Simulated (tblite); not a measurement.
Settings test, tblite on TlBiS$_{2}$

Simulated with tblite 0.8.0. This is a test of settings. The cell was built from a prototype and was relaxed with r2SCAN in plane waves (unnamed code). It may be hypothetical. All runs are without spin polarisation.

Space group R-3m (No. 166), trigonal; a = 4.123 Å, c = 22.255 Å in the conventional setting, 27.30 Å³ an atom. Around Tl lie 6 S at 3.20 Å; around Bi lie 6 S at 2.85 Å; around S lie 3 Bi at 2.85 Å and 3 Tl at 3.20 Å.

The base run uses GFN2-xTB on a cluster of 108 atoms.

```python
import json
from ase import Atoms
from ase.build import make_supercell
from ase.units import Bohr, GPa, Hartree
from tblite.interface import Calculator

atoms = Atoms(['Tl', 'Bi', 'S', 'S'],
              cell=[[2.06148909, 1.19020128, 7.41825356], [-2.06148909, 1.19020128, 7.41825356], [0.0, -2.38040256, 7.41825356]],
              scaled_positions=[[1.0, 0.0, 0.0], [0.5, 0.5, 0.5], [0.236937734, 0.236937734, 0.236937734], [0.763062266, 0.763062266, 0.763062266]],
              pbc=True)
cluster = make_supercell(atoms, [[3, -3, 0], [0, 3, -3], [1, 1, 1]])
calc = Calculator('GFN2-xTB', cluster.numbers, cluster.positions / Bohr, lattice=cluster.cell[:] / Bohr, periodic=cluster.pbc)
calc.set('temperature', 0.02 / Hartree)
calc.set('max-iter', 150)
res = calc.singlepoint()
levels = res.get('orbital-energies') * Hartree
nv = round(res.get('orbital-occupations').sum() / 2)
cells = len(cluster) // len(atoms)
out = {'energy_per_cell': res.get('energy') * Hartree / cells, 'homo': levels[nv - 1], 'lumo': levels[nv],
       'stress': (-res.get('virial') * Hartree / cluster.get_volume() / GPa).tolist(), 'charges': res.get('charges')[:len(atoms)].tolist(), 'electrons': 2 * nv / cells}
json.dump(out, open('results.json', 'w'))
for key, value in out.items():
    print(key, value)
```

Command: `python run.py`. It took 7.4 s on 1 thread of Arm Neoverse V1, with other jobs on the host, peak memory 0.16 GiB.

It converged with a gap of 1.09 eV and a pressure of -6.45 GPa (positive in compression). xTB was fitted to molecules, so gaps, charges and pressures of solids can be far off.

Each further run moved one setting: mixer-damping (damping of the charge mixer); temperature (electronic temperature in eV); max-iter (limit on cycles); cluster (size of the cluster in conventional cells). Changes are from the base run, which isn't itself converged in every setting; energies of another Hamiltonian, functional, basis or charge aren't compared, and those at a high electronic temperature are mostly its entropy term.

```json
{"setting": "mixer-damping = 0.7", "how it ended": "converged", "gap change (eV)": "0.00", "energy change (meV/atom)": "0.0", "pressure change (GPa)": "0.00", "time (s)": "7.7"}
{"setting": "mixer-damping = 0.1", "how it ended": "converged", "gap change (eV)": "0.00", "energy change (meV/atom)": "0.0", "pressure change (GPa)": "0.00", "time (s)": "8.2"}
{"setting": "temperature = 0.1", "how it ended": "converged", "gap change (eV)": "0.00", "energy change (meV/atom)": "0.0", "pressure change (GPa)": "0.00", "time (s)": "7.3"}
{"setting": "max-iter = 2 (poor on purpose)", "how it ended": "not converged", "gap change (eV)": "–", "energy change (meV/atom)": "–", "pressure change (GPa)": "–", "time (s)": "5.9"}
{"setting": "cluster = 1x1x1 (poor on purpose)", "how it ended": "converged", "gap change (eV)": "-0.76", "energy change (meV/atom)": "2350.2", "pressure change (GPa)": "22.58", "time (s)": "1.4"}
```

mixer-damping = 0.7 changes nothing that matters here. mixer-damping = 0.1 changes nothing that matters here. temperature = 0.1 changes nothing that matters here. With max-iter = 2 the cycle ended unconverged.

The end of the log, shortened, for max-iter = 2:

```
------------------------------------------------------------
  cycle        total energy    energy error   density error
------------------------------------------------------------
      1     -281.9188914489  -2.8219889E+02   4.3587150E-01
      2     -288.2633205469  -6.3444291E+00   7.1325758E-02
------------------------------------------------------------
 total:                                   5.212 sec
tblite.exceptions.TBLiteRuntimeError: SCF not converged in 2 cycles
```

Spin-orbit coupling is left out; in compounds of Pb, Bi, Tl or Hg it can lower a gap by up to about 1 eV, split its edges or invert the bands.
